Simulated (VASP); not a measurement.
# Al2O3 (P6/mmm) in VASP: notebook

The runs below take Al2O3 through single point, relaxation of cell and atoms, with PBE.

Program: VASP 6.6.1. These are calculated values, not measurements. Logs are shortened: lines on timing, memory, paths and dates and some standing lists are left out, and cuts for length are marked.

**1. The crystal as given**

It takes space group P6/mmm (No. 191, hexagonal). The conventional cell has a = 5.057 Å, b = 5.057 Å, c = 2.529 Å, α = 90.00°, β = 90.00°, γ = 120.00°. Al (site symmetry -6m2) is surrounded by 6 O at 1.93 Å. Around O (site symmetry mmm) lie 4 Al at 1.93 Å.

The cell was built by a generator and needn't be a form met in nature.

**2. Single point, PBE**

Contents of INCAR:

```
SYSTEM = Al2O3
  PREC = Accurate
  ENCUT = 520
  EDIFF = 1E-7
  ISMEAR = 0
  SIGMA = 0.02
  LREAL = .FALSE.
  LASPH = .TRUE.
  NELM = 100
  ALGO = Fast
  ISIF = 2
  LWAVE = .FALSE.
  LCHARG = .FALSE.
  GGA = PE
  NBANDS = 20
```

Contents of KPOINTS:

```
regular mesh
0
G
  6 6 10
  0 0 0
```

Contents of POSCAR:

```
Al2O3
1.0
    5.0568423289      0.0000000000      0.0000000000
   -2.5284211645      4.3793539198      0.0000000000
    0.0000000000      0.0000000000      2.5285030812
Al O
2 3
Direct
    0.3333333333      0.6666666667      0.5000000000
    0.6666666667      0.3333333333      0.5000000000
    0.5000000000      0.5000000000      0.0000000000
    0.0000000000      0.5000000000      0.0000000000
    0.5000000000      0.0000000000      0.0000000000
```

Potentials or basis: VASP PAW PBE potentials, release 64 (Al, O).

Launch:

```sh
$ cat potpaw_PBE.64/Al/POTCAR potpaw_PBE.64/O/POTCAR > POTCAR
$ mpirun -np 1 vasp_std > vasp.out
```

OUTCAR:

```text
SYSTEM = Al2O3
   PREC = Accurate
   ENCUT = 520
   EDIFF = 1E-7
   ISMEAR = 0
   LREAL = .FALSE.
   LASPH = .TRUE.
   NELM = 100
   ISIF = 2
   GGA = PE

 ion  position               nearest neighbor table
   1  0.333  0.667  0.500-   4 1.93   4 1.93   5 1.93   5 1.93   3 1.93   3 1.93   2 2.92   2 2.92
                             2 2.92
   2  0.667  0.333  0.500-   4 1.93   4 1.93   5 1.93   5 1.93   3 1.93   3 1.93   1 2.92   1 2.92
                             1 2.92
   3  0.500  0.500  0.000-   1 1.93   2 1.93   1 1.93   2 1.93
   4  0.000  0.500  0.000-   1 1.93   2 1.93   1 1.93   2 1.93
   5  0.500  0.000  0.000-   1 1.93   2 1.93   1 1.93   2 1.93

  LATTYP: Found a hexagonal cell.
 ALAT       =     5.0568423289
 C/A-ratio  =     0.5000161992

  Lattice vectors:

 A1 = (   5.0568423289,   0.0000000000,   0.0000000000)
 A2 = (  -2.5284211645,   4.3793539198,   0.0000000000)
 A3 = (   0.0000000000,   0.0000000000,   2.5285030812)

Analysis of symmetry for initial positions (statically):
=====================================================================
 Subroutine PRICEL returns:
 Original cell was already a primitive cell.

 Routine SETGRP: Setting up the symmetry group for a
 hexagonal supercell.

 Subroutine GETGRP returns: Found 24 space group operations
 (whereof 24 operations were pure point group operations)
 out of a pool of 24 trial point group operations.

The static configuration has the point symmetry D_6h.

Analysis of symmetry for dynamics (positions and initial velocities):
=====================================================================
 Subroutine PRICEL returns:
 Original cell was already a primitive cell.

 Routine SETGRP: Setting up the symmetry group for a
 hexagonal supercell.

 Subroutine GETGRP returns: Found 24 space group operations
 (whereof 24 operations were pure point group operations)
 out of a pool of 24 trial point group operations.

The dynamic configuration has the point symmetry D_6h.

 Subroutine INISYM returns: Found 24 space group operations
 (whereof 24 operations are pure point group operations),
 and found     1 'primitive' translations

----------------------------------------------------------------------------------------

                                     Primitive cell

  volume of cell :      55.9955

  direct lattice vectors                    reciprocal lattice vectors
     5.056842329  0.000000000  0.000000000     0.197751865  0.114172092  0.000000000
    -2.528421165  4.379353920  0.000000000     0.000000000  0.228344185  0.000000000
     0.000000000  0.000000000  2.528503081     0.000000000  0.000000000  0.395490916

  length of vectors
     5.056842329  5.056842329  2.528503081     0.228344185  0.228344185  0.395490916

  position of ions in fractional coordinates (direct lattice)
     0.333333333  0.666666667  0.500000000
     0.666666667  0.333333333  0.500000000
     0.500000000  0.500000000  0.000000000
     0.000000000  0.500000000  0.000000000
     0.500000000  0.000000000  0.000000000

  ion indices of the primitive-cell ions
   primitive index   ion index
                 1           1
                 2           2
                 3           3
                 4           4
                 5           5

----------------------------------------------------------------------------------------

 KPOINTS: regular mesh

Automatic generation of k-mesh.
 Grid dimensions read from file:
 generate k-points for:    6    6   10

 Generating k-lattice:

  Cartesian coordinates                     Fractional coordinates (reciprocal lattice)
     0.032958644  0.019028682  0.000000000     0.166666667  0.000000000  0.000000000
     0.000000000  0.038057364  0.000000000     0.000000000  0.166666667  0.000000000
     0.000000000  0.000000000  0.039549092     0.000000000  0.000000000  0.100000000

  Length of vectors
     0.038057364  0.038057364  0.039549092

  Shift w.r.t. Gamma in fractional coordinates (k-lattice)
     0.000000000  0.000000000  0.000000000

 Subroutine IBZKPT returns following result:
 ===========================================

 Found     42 irreducible k-points:

 Following reciprocal coordinates:
            Coordinates               Weight
  0.000000  0.000000  0.000000      1.000000
  0.166667  0.000000  0.000000      6.000000
  0.333333  0.000000  0.000000      6.000000
  0.500000  0.000000  0.000000      3.000000
  0.166667  0.166667  0.000000      6.000000
  0.333333  0.166667  0.000000     12.000000
[... 16 lines left out ...]
  0.166667  0.000000  0.300000     12.000000
  0.333333  0.000000  0.300000     12.000000
 [... further k-points ...]
   k-points           NKPTS =     42   k-points in BZ     NKDIM =     42   number of bands    NBANDS=     20
   number of dos      NEDOS =    301   number of ions     NIONS =      5
   total plane-waves  NPLWV =  32000
   dimension x,y,z NGX =    40 NGY =   40 NGZ =   20
   dimension x,y,z NGXF=    80 NGYF=   80 NGZF=   40
   ions per type =               2   3
   NGX,Y,Z   is equivalent  to a cutoff of  13.15, 13.15, 13.15 a.u.
   NGXF,Y,Z  is equivalent  to a cutoff of  26.30, 26.30, 26.30 a.u.
 SYSTEM =  Al2O3
   PREC   = accura    normal or accurate (medium, high low for compatibility)
   ISTART =      0    job   : 0-new  1-cont  2-samecut
   ICHARG =      2    charge: 1-file 2-atom 10-const
   ISPIN  =      1    spin polarized calculation?
   LNONCOLLINEAR =      F non collinear calculations
   LSORBIT =      F    spin-orbit coupling
   LASPH  =      T    aspherical Exc in radial PAW
   ENCUT  =  520.0 eV  38.22 Ry    6.18 a.u.   9.40  9.40  4.70*2*pi/ulx,y,z
   NELM   =    100;   NELMIN=  2; NELMDL= -5     # of ELM steps
   EDIFF  = 0.1E-06   stopping-criterion for ELM
   LREAL  =      F    real-space projection
   EDIFFG = 0.1E-05   stopping-criterion for IOM
   NSW    =      0    number of steps for IOM
   IBRION =     -1    ionic relax: 0-MD 1-quasi-New 2-CG
   NFREE  =      0    steps in history (QN), initial steepest desc. (CG)
   ISIF   =      2    stress and relaxation
   ISYM   =      2    0-nonsym 1-usesym 2-fastsym
   POTIM  = 0.5000    time-step for ionic-motion
   TEBEG  =    0.0;   TEEND  =   0.0 temperature during run
   PSTRESS=    0.0 pullay stress
   NELECT =      24.0000    total number of electrons
   NUPDOWN=      -1.0000    fix difference up-down
   EMIN   =  10.00;   EMAX   =-10.00  energy-range for DOS
   EFERMI =   0.00;   METHOD = LEGACY
   ISMEAR =     0;   SIGMA  =   0.02  broadening in eV -4-tet -1-fermi 0-gaus
   EFERMI_NEDOS =   21; number of points for ismear=-14 and -15
   IALGO  =     68    algorithm
   IMIX   =      4    mixing-type and parameters
     AMIX     =   0.40;   BMIX     =  1.00
     AMIX_MAG =   1.60;   BMIX_MAG =  1.00
  volume/ion in A,a.u.               =      11.20        75.58
  Fermi-wavevector in a.u.,A,eV,Ry     =   1.234320  2.332526 20.729084  1.523545
  Thomas-Fermi vector in A             =   2.369014
   LORBIT       =      0    0 simple, 1 ext, 2 COOP (PROOUT), +10 PAW based schemes
   GGA     = PE    functional components
   LHFCALC =     F    Hartree Fock is set to
   AEXX    =    0.0000 exact exchange contribution
   IVDW    =     0    specifies the selected vdW correction
   LEPSILON=     F    determine dielectric tensor
   LRPA    =     F    only Hartree local field effects (RPA)
 non-spin polarized calculation
 RMM-DIIS sequential band-by-band and
 Gauss-broadening in eV      SIGMA  =   0.02
  energy-cutoff  :      520.00
  volume of cell :       56.00
 maximum number of plane-waves:      1533
 NGX is ok and might be reduce to    40
   NGX = 19   NGY = 19   NGZ =  9

 number of electron      24.0000016 magnetization

 Free energy of the ion-electron system (eV)
  ---------------------------------------------------
  ext. energy  EPLUGINS =         0.00000000
  ---------------------------------------------------
  free energy    TOTEN  =       -35.61748769 eV

  energy without entropy =      -35.61748769  energy(sigma->0) =      -35.61748769

 E-fermi :   4.4741     XC(G=0):  -9.7394

 val. band max:        4.3611417748   @ k =   0.0000   0.0000   0.5000
 cond. band min:       7.9259313837   @ k =   0.0000   0.0000   0.0000
 fundamental gap:      3.5647896090
 Fermi energy:         4.4740679067

 k-point     1 :       0.0000    0.0000    0.0000
  band No.  band energies     occupation
      1     -15.6450      2.00000
      2     -13.6063      2.00000
      3     -13.6063      2.00000
      4      -4.8015      2.00000
      5      -0.7282      2.00000
      6      -0.7282      2.00000
[... 12 lines left out ...]
     19      15.6287      0.00000
     20      16.7889      0.00000

 k-point     2 :       0.1667    0.0000    0.0000
  band No.  band energies     occupation
      1     -15.5517      2.00000
      2     -13.7714      2.00000
      3     -13.6113      2.00000
      4      -4.4806      2.00000
      5      -0.7867      2.00000
      6      -0.5219      2.00000
[... 12 lines left out ...]
     19      16.4740      0.00000
     20      16.6740      0.00000

 k-point     3 :       0.3333    0.0000    0.0000
  band No.  band energies     occupation
      1     -15.2992      2.00000
      2     -14.1600      2.00000
      3     -13.6216      2.00000
      4      -3.7000      2.00000
      5      -0.9445      2.00000
      6       0.0542      2.00000
[... 12 lines left out ...]
     19      16.4574      0.00000
     20      17.6050      0.00000

 k-point     4 :       0.5000    0.0000    0.0000
  band No.  band energies     occupation
      1     -15.0815      2.00000
      2     -14.4424      2.00000
      3     -13.6266      2.00000
      4      -3.1551      2.00000
      5      -1.1069      2.00000
      6       0.3895      2.00000
[... 429 lines left out ...]
 k-point    23 :       0.1667    0.0000    0.3000
  band No.  band energies     occupation
      1     -14.6434      2.00000
      2     -13.0654      2.00000
      3     -12.9283      2.00000
      4      -3.5053      2.00000
      5      -1.9387      2.00000
      6      -0.2905      2.00000
[... 12 lines left out ...]
     19      15.9194      0.00000
     20      17.1768      0.00000

 k-point    24 :       0.3333    0.0000    0.3000
  band No.  band energies     occupation
      1     -14.4155      2.00000
      2     -13.4020      2.00000
      3     -12.9369      2.00000
      4      -2.8071      2.00000
      5      -1.7029      2.00000
      6      -0.6320      2.00000
[... 12 lines left out ...]
     19      15.8256      0.00000
     20      17.3967      0.00000

 [... further k-points ...]

------------------------ aborting loop because EDIFF is reached ----------------------------------------

  FORCE on cell =-STRESS in cart. coord.  units (eV):
  Direction    XX          YY          ZZ          XY          YZ          ZX
  --------------------------------------------------------------------------------------
  -------------------------------------------------------------------------------------
  Total       -0.0300040     -0.0300040     -0.0465933      0.0000000      0.0000000      0.0000000
  in kB       -0.8584941     -0.8584941     -1.3331567      0.0000000      0.0000000      0.0000000
  external PRESSURE =      -1.0167150 kB  Pullay stress =       0.0000000 kB

 VOLUME and BASIS-vectors are now :
 -----------------------------------------------------------------------------
  energy-cutoff  :      520.00
  volume of cell :       56.00
      direct lattice vectors                 reciprocal lattice vectors
     5.056842329  0.000000000  0.000000000     0.197751865  0.114172092  0.000000000
    -2.528421165  4.379353920  0.000000000     0.000000000  0.228344185  0.000000000
     0.000000000  0.000000000  2.528503081     0.000000000  0.000000000  0.395490916

 POSITION                                       TOTAL-FORCE (eV/Angst)
 -----------------------------------------------------------------------------------
     -0.00000      2.91957      1.26425        -0.000000      0.000000      0.000000
      2.52842      1.45978      1.26425         0.000000      0.000000      0.000000
      1.26421      2.18968      0.00000         0.000000      0.000000      0.000000
     -1.26421      2.18968      0.00000         0.000000      0.000000      0.000000
      2.52842      0.00000      0.00000         0.000000      0.000000      0.000000
 -----------------------------------------------------------------------------------
    total drift:                               -0.000000      0.000000     -0.000000

  FREE ENERGIE OF THE ION-ELECTRON SYSTEM (eV)
  ---------------------------------------------------
  free  energy   TOTEN  =       -35.6174876880 eV

  energy  without entropy=      -35.6174876880  energy(sigma->0) =      -35.61748769
```

It took 24 s on 1 thread of Intel Xeon 6975P-C (Granite Rapids), shared host; peak memory 0.18 GiB.

What came out:

```yaml
Free_energy: -35.6175 eV
Pressure: -0.1 GPa
Band_gap_on_the_k_mesh: 3.56 eV, indirect (least direct gap 4.19 eV)
```

Levels at points of the mesh, in eV from the valence-band top:
```
           k point  band 8  band 9  band 10  band 11  band 12  band 13  band 14  band 15  band 16  band 17
(0.00, 0.00, 0.00)   -1.67   -1.67    -1.34    -1.34    -0.63     3.56     6.96     8.87     8.87    11.11
(0.50, 0.00, 0.00)   -3.06   -1.87    -1.62    -1.34    -1.18     5.90     6.28     9.07     9.57    10.86
(0.00, 0.00, 0.50)   -3.75   -3.75    -0.92    -0.92     0.00     5.01     7.10     7.10     9.06     9.55
(0.50, 0.00, 0.50)   -4.39   -2.86    -2.29    -1.67    -0.42     6.04     7.43     8.67     9.02    10.38
```

A k mesh can miss the band edges.

**3. Relaxation of cell and atoms, PBE**

Contents of INCAR:

```
SYSTEM = Al2O3
ALGO = Normal
EDIFF = 1E-6
EDIFFG = -0.01
ENCUT = 600
GGA = PE
IBRION = 2
ISIF = 3
ISMEAR = 0
LASPH = .TRUE.
LCHARG = .FALSE.
LREAL = .FALSE.
LWAVE = .FALSE.
NELM = 100
NSW = 100
PREC = Accurate
SIGMA = 0.02
```

Contents of KPOINTS:

```
k-points
0
G
  6 6 10
  0 0 0
```

Changes to POSCAR since step 2:

```diff
@@ -2,5 +2,5 @@
 1.0
-    5.0568423289      0.0000000000      0.0000000000
-   -2.5284211645      4.3793539198      0.0000000000
-    0.0000000000      0.0000000000      2.5285030812
+    5.0539240528      0.0000000000      0.0000000000
+   -2.5269620264      4.3768266185      0.0000000000
+    0.0000000000      0.0000000000      2.5278322903
 Al O
```

Potentials or basis: VASP PAW PBE potentials, release 64 (Al, O).

Launch:

```sh
$ cat potpaw_PBE.64/Al/POTCAR potpaw_PBE.64/O/POTCAR > POTCAR
$ mpirun -np 1 vasp_std > vasp.out
```

Run time: 25 s. Hardware: 1 thread of Intel Xeon 6975P-C (Granite Rapids), shared host; peak memory 0.19 GiB.

Results (log left out):

| Property | Result |
| --- | --- |
| Free energy | -35.6274 eV |
| Relaxed volume | 11.18 Å³/atom |
| Relaxed cell | a = 5.053 Å, b = 5.053 Å, c = 2.527 Å, α = 90.00°, β = 90.00°, γ = 120.00° |
| Space group after relaxing (to 0.05 Å) | P6/mmm (No. 191) |
| Energy gained by relaxing | 0.0 meV/atom |
| Ionic steps | 3 |
| Pressure after relaxing | 0.0 GPa |
| Band gap on the k mesh | 3.58 eV, indirect (least direct gap 4.20 eV) |

Final structure:
```cif
data_structure
_symmetry_space_group_name_H-M 'P 1'
_symmetry_Int_Tables_number 1
_cell_length_a 5.0534
_cell_length_b 5.0534
_cell_length_c 2.5269
_cell_angle_alpha 90.000
_cell_angle_beta 90.000
_cell_angle_gamma 120.000
_cell_volume 55.88
loop_
_atom_site_label
_atom_site_type_symbol
_atom_site_fract_x
_atom_site_fract_y
_atom_site_fract_z
_atom_site_occupancy
Al1 Al 0.33333 0.66667 0.50000 1
Al2 Al 0.66667 0.33333 0.50000 1
O1 O 0.50000 0.50000 0.00000 1
O2 O 0.00000 0.50000 0.00000 1
O3 O 0.50000 0.00000 0.00000 1
```

Levels at points of the mesh, in eV from the valence-band top:
| k point | band 8 | band 9 | band 10 | band 11 | band 12 | band 13 | band 14 | band 15 | band 16 |
| --- | --- | --- | --- | --- | --- | --- | --- | --- | --- |
| (0.00, 0.00, 0.00) | -1.68 | -1.68 | -1.34 | -1.34 | -0.63 | 3.58 | 6.98 | 8.89 | 8.89 |
| (0.50, 0.00, 0.00) | -3.07 | -1.87 | -1.62 | -1.35 | -1.18 | 5.92 | 6.29 | 9.08 | 9.59 |
| (0.00, 0.00, 0.50) | -3.75 | -3.75 | -0.92 | -0.92 | 0.00 | 5.03 | 7.10 | 7.10 | 9.09 |
| (0.50, 0.00, 0.50) | -4.40 | -2.87 | -2.29 | -1.67 | -0.42 | 6.05 | 7.44 | 8.70 | 9.02 |

**4. Single point, PBE**

This run uses another cell than the first one, of 9.66 Å³/atom, 0.862 times its volume.

Contents of INCAR:

```
SYSTEM = Al2O3
  ALGO = Fast
  EDIFF = 1E-6
  ENCUT = 520
  GGA = PE
  ISIF = 2
  ISMEAR = 0
  LASPH = .True.
  LCHARG = .True.
  LELF = .True.
  LREAL = .False.
  LVHAR = .True.
  LWAVE = .False.
  NBANDS = 20
  NELM = 80
  PREC = Accurate
  SIGMA = 0.1
```

Contents of KPOINTS:

```
k-points
0
Gamma
  6 6 8
  0 0 0
```

Contents of POSCAR:

```
Al2O3
1.0
    4.7452861300      0.0000000000      0.0000000000
   -2.3726430600      4.1095383300      0.0000000000
    0.0000000000      0.0000000000      2.4760987800
Al O
2 3
Direct
    0.3333333300      0.6666666700      0.5000000000
    0.6666666700      0.3333333300      0.5000000000
    0.5000000000      0.5000000000      0.0000000000
    0.0000000000      0.5000000000      0.0000000000
    0.5000000000      0.0000000000      0.0000000000
```

Launch:

```sh
$ cat potpaw_PBE.64/Al/POTCAR potpaw_PBE.64/O/POTCAR > POTCAR
$ mpirun -np 1 vasp_std > vasp.out
```

It took 15 s on 1 thread of Intel Xeon 6975P-C (Granite Rapids), shared host; peak memory 0.16 GiB.

It converged, with:

* Free energy: -34.8338 eV
* Pressure: 32.4 GPa
* Band gap on the k mesh: 3.51 eV, indirect (least direct gap 4.17 eV)

Stress tensor (GPa, compression positive):
```
39.16  0.00  0.00
 0.00 39.16  0.00
 0.00  0.00 18.92
```

Levels at points of the mesh, in eV from the valence-band top:
| k point | band 8 | band 9 | band 10 | band 11 | band 12 | band 13 | band 14 | band 15 | band 16 | band 17 |
| --- | --- | --- | --- | --- | --- | --- | --- | --- | --- | --- |
| (0.00, 0.00, 0.00) | -1.94 | -1.94 | -1.60 | -1.60 | -0.65 | 3.51 | 8.71 | 9.89 | 9.89 | 11.11 |
| (0.50, 0.00, 0.00) | -3.66 | -2.60 | -2.29 | -1.95 | -1.19 | 6.29 | 6.54 | 9.74 | 10.45 | 12.47 |
| (0.00, 0.00, 0.50) | -4.52 | -4.52 | -0.92 | -0.92 | 0.00 | 6.20 | 6.91 | 6.91 | 9.64 | 10.97 |
| (0.50, 0.00, 0.50) | -4.78 | -3.22 | -2.90 | -2.16 | -0.46 | 5.84 | 8.37 | 8.97 | 10.06 | 11.11 |

Caveat: the pressure on the cell as given is tens of GPa.

**5. The runs side by side**

```csv
task,cell,k mesh,cutoff (eV),smearing,gap on the mesh (eV),pressure (GPa)
single point,"P6/mmm, 11.2 Å³/atom",6 × 6 × 10,520,gaussian 0.02 eV,3.56,-0.1
relaxation of cell and atoms,relaxed,6 × 6 × 10,600,gaussian 0.02 eV,3.58,0.0
single point,"P6/mmm, 9.66 Å³/atom",6 × 6 × 8,520,gaussian 0.1 eV,3.51,32.4
```

Alike in all rows: level PBE; potentials or basis VASP PAW PBE potentials, release 64 (Al, O); no spin polarisation.

Caveats: the pressure on the cell as given is tens of GPa (some runs).

Total energies depend on the potentials used, so only differences within one code and one set of settings carry meaning.
